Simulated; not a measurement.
Here is a calculation.

input.yaml

```yaml
crystal:
  lattice:
    - [3.1795331, 0.0, 0.0]
    - [-1.58976655, 2.75355644, 0.0]
    - [0.0, 0.0, 4.43149073]
  atoms:
    - { symbol: Cu, position: [0.0, 0.0, 0.0] }
    - { symbol: Cu, position: [0.0, 0.0, 0.5] }
    - { symbol: O, position: [0.3333333333, 0.6666666667, 0.25] }
    - { symbol: O, position: [0.6666666667, 0.3333333333, 0.75] }
hamiltonian:
  xc: lda
  pseudopotentials: { kind: paw }
  hubbard: { sites: [{ species: Cu, l: d, u_eff: 3.0 }] }
kpoints:
  mp_grid: { grid: [10, 10, 6] }
scf:
  occupations: { method: fermi_dirac, width: 0.05 }
  n_extra_bands: 10
output:
  forces: true
  stress: true
  eigenvalues: true
  dos: { projected: true, de: 0.05, nscf_kmesh: { grid: [15, 15, 9] } }
```

Potentials or basis: built-in PAW.

The run is started by

```console
$ dft run input.yaml --threads 2 --pin off --max-ram 5632MiB --backend cpu --events-out ev --progress --plain --runs-dir out
```

**Question.** Estimate the density of states at the Fermi level.

**Answer.** 3.48 states/eV per cell.

**Question.** Estimate the pressure.

**Answer.** -8.5 GPa.

States per cell in windows of 0.5 eV (zero at the Fermi level; states under -8 eV left out):
```csv
from (eV),total,Cu 3d,O 2p,Cu 4s,O 2s
-8.0,0.00,0.00,0.00,0.00,0.00
-7.5,0.10,0.03,0.05,0.02,0.00
-7.0,0.73,0.20,0.38,0.13,0.01
-6.5,1.49,0.41,0.90,0.16,0.01
-6.0,1.62,0.65,0.86,0.09,0.01
-5.5,1.95,0.99,0.88,0.05,0.01
-5.0,2.41,1.36,0.98,0.04,0.01
-4.5,3.39,1.80,1.51,0.02,0.01
-4.0,1.47,0.85,0.59,0.01,0.00
-3.5,1.39,1.25,0.13,0.01,0.00
-3.0,4.41,3.99,0.34,0.05,0.01
-2.5,3.67,3.07,0.50,0.04,0.04
-2.0,2.51,1.79,0.61,0.03,0.05
-1.5,2.03,1.21,0.71,0.03,0.05
-1.0,1.41,0.71,0.63,0.02,0.02
-0.5,1.61,0.71,0.86,0.01,0.01
0.0,1.80,0.73,1.04,0.01,0.00
0.5,0.01,0.00,0.01,0.00,0.00
1.0,0.00,0.00,0.00,0.00,0.00
1.5,0.00,0.00,0.00,0.00,0.00
2.0,0.02,0.00,0.00,0.01,0.01
2.5,0.04,0.00,0.01,0.02,0.01
3.0,0.06,0.00,0.01,0.03,0.01
3.5,0.09,0.00,0.02,0.04,0.02
4.0,0.13,0.00,0.03,0.07,0.02
4.5,0.18,0.00,0.04,0.10,0.03
5.0,0.28,0.01,0.07,0.16,0.03
5.5,0.45,0.01,0.09,0.25,0.03
6.0,0.75,0.01,0.13,0.44,0.03
6.5,0.79,0.01,0.15,0.46,0.02
7.0,0.69,0.00,0.12,0.39,0.01
7.5,0.32,0.00,0.03,0.12,0.00
```

Caveat: the pressure holds a Pulay correction of +1.0 GPa for the finite cutoff; the run has no spin polarisation; U without spin polarisation on a metal has little footing; the PAW data sets come from PBE, with cores solved anew for the run's functional, which leaves a small shift of forces and pressure.

Time and hardware: a run of the calculation behind this (4 atoms in its input) took 6.9 s of wall time on 2 threads of Arm Neoverse V2, with a peak memory of 0.38 GiB. The host was shared with other jobs. The program was a development build.
